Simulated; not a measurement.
# BN: a single-point run

Wanted: a converged single-point run for BN, and a check of what comes out. The structure is shown as the input types it. The cell is built on a prototype (CsCl type) and needn't be the phase found in nature.

Method: density functional or hybrid calculation with the settings of its input, plane waves (as first typed).

4 further runs of the same task are left out: 1 for a known fault of the program, 3 that didn't finish.

### 1 Starting point

Symmetry: Pm-3m, No. 221, cubic system. The conventional cell has a = 2.315 Å, b = 2.315 Å, c = 2.315 Å, α = 90.00°, β = 90.00°, γ = 90.00°. B (site symmetry m-3m) is surrounded by 8 N at 2.00 Å. N (site symmetry m-3m) is surrounded by 8 B at 2.00 Å.

Coordinates:

```
CELL_PARAMETERS angstrom
2.31480 0.00000 0.00000
0.00000 2.31480 0.00000
0.00000 0.00000 2.31480
ATOMIC_POSITIONS crystal
B 0.00000 0.00000 0.00000
N 0.50000 0.50000 0.50000
```

### 2 Running it

File input.yaml:

```yaml
crystal:
  lattice:
    - [2.3148041895, 0.0, 0.0]
    - [0.0, 2.3148041895, 0.0]
    - [0.0, 0.0, 2.3148041895]
  atoms:
    - { symbol: B, position: [0.0, 0.0, 0.0] }
    - { symbol: "N", position: [0.5, 0.5, 0.5] }
kpoints:
  mp_grid: { grid: [8, 8, 8] }
hamiltonian:
  xc: pbe
scf:
  occupations: { method: fermi_dirac, width: 0.02 }
  n_extra_bands: 4
  convergence: { dr2_threshold: 1.0 }
  max_iter: 83
output:
  forces: true
  stress: true
  eigenvalues: true
```

Run with:

```
$ dft run input.yaml --threads 4 --pin off --max-ram 3686MiB --backend cpu --events-out ev --progress --plain --runs-dir out
```

Q: Will this input give a usable result? If not, why, and what should change?

The program finished normally, with warnings (force scf threshold loose, stress scf threshold loose). Its log warns: «scf.convergence.dr2_threshold = 1e0 eV is looser than this run's default, which is 1e-7 eV or tighter. The error in the forces grows as the threshold's square root ...»

The threshold asked is loose, but the program put off the close and ended at dr2 = 9.6e-12, so little accuracy was lost here.

The test: delete scf.convergence.dr2_threshold (the default then holds).

Two timed runs behind this (inputs of 2 atoms) took 0.24 s of wall time each, on 4 threads of Arm Neoverse V1. For example: PBE single point, 0.24 s. The hosts were shared, so the times are rough. The program was a development build.
